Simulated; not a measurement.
Level of theory: DFT PBE, scalar-relativistic, plane waves, PAW. All cells share a 420 eV cutoff and Γ-centred k meshes spaced at most about 0.3 Å⁻¹ (2π included). No spin polarisation in the final relaxations.

Temperature and zero-point effects are left out.

Two relaxed structures of BeZn₂O₃:

A.

Space group P6_3mc (No. 186). a = 3.074 Å, b = 3.074 Å, c = 15.399 Å, α = 90.00°, β = 90.00°, γ = 120.00°
```tsv
atom	site	symmetry	x	y	z
Be	2b	3m.	0.3333	0.6667	0.0046
Zn	2b	3m.	0.3333	0.6667	0.3432
Zn	2b	3m.	0.3333	0.6667	0.6616
O	2b	3m.	0.3333	0.6667	0.1080
O	2b	3m.	0.3333	0.6667	0.4715
O	2b	3m.	0.3333	0.6667	0.7886
```

B.

Space group I4/mmm (No. 139). a = 3.011 Å, b = 3.011 Å, c = 11.984 Å, α = 90.00°, β = 90.00°, γ = 90.00°
```
atom  site  symmetry       x       y       z
  Be    2a     4/mmm  0.0000  0.0000  0.0000
  Zn    4e       4mm  0.5000  0.5000  0.1640
   O    4e       4mm  0.0000  0.0000  0.1511
   O    2b     4/mmm  0.5000  0.5000  0.0000
```

Question: Which is lower in energy, and by how much?

Answer: A is lower, by 297 meV/atom. A has Be and Zn ordered on wurtzite sites, space group P6_3mc (No. 186), 10.5 Å³/atom and a gap of 1.56 eV on its mesh; B has Be and Zn ordered on rock salt sites, space group I4/mmm (No. 139), 9.1 Å³/atom and a gap of 1.57 eV. Counting O atoms around Be and Zn (those within 1.25 times the shortest such distance or 1.15 times the sum of covalent radii; a plus sign parts nearer from farther groups), A has Be 1+3, Zn 4 and B has Be 2+4, Zn 6. The lower one is the more open, so pressure narrows the difference. In A, Be is surrounded by 1 O at 1.59 Å and 3 O at 1.85 Å; Zn on its first site has 4 O at 1.96–1.98 Å; around O on its first site lie 1 Be at 1.59 Å and 3 Zn at 1.96 Å; 3 more sites not described. In B, Be has 2 O at 1.81 Å and 4 O at 2.13 Å; Zn is surrounded by 1 O at 1.97 Å and 5 O at 2.13–2.22 Å; O on a site of symmetry 4mm is surrounded by 1 Be at 1.81 Å and 5 Zn at 2.13–2.22 Å; 1 more site not described. Both come from invented guesses. A third cell relaxed alike, in Cmc2_1, lies 23 meV/atom below the lower of the two; the P6_3mc cell fell into it when its atoms were moved at random.

Kohn–Sham gaps at this level usually fall short of measured ones. Cells relaxed within their symmetry can be saddle points; a later kick test found a lower structure for BeZn2O3 P6_3mc.

Run times: 3 of the runs behind this (PBE cell relaxation; inputs of 6 to 12 atoms) took 2.1 to 5.1 min of wall time each, on one thread of AMD EPYC 7R43 (Zen 3). Launch command: `dft run input.yaml --threads 1 --pin off --max-ram 2560MiB --backend cpu --events-out ev --progress --plain --runs-dir out`. The hosts were shared, so the times are rough. The program was a development build.
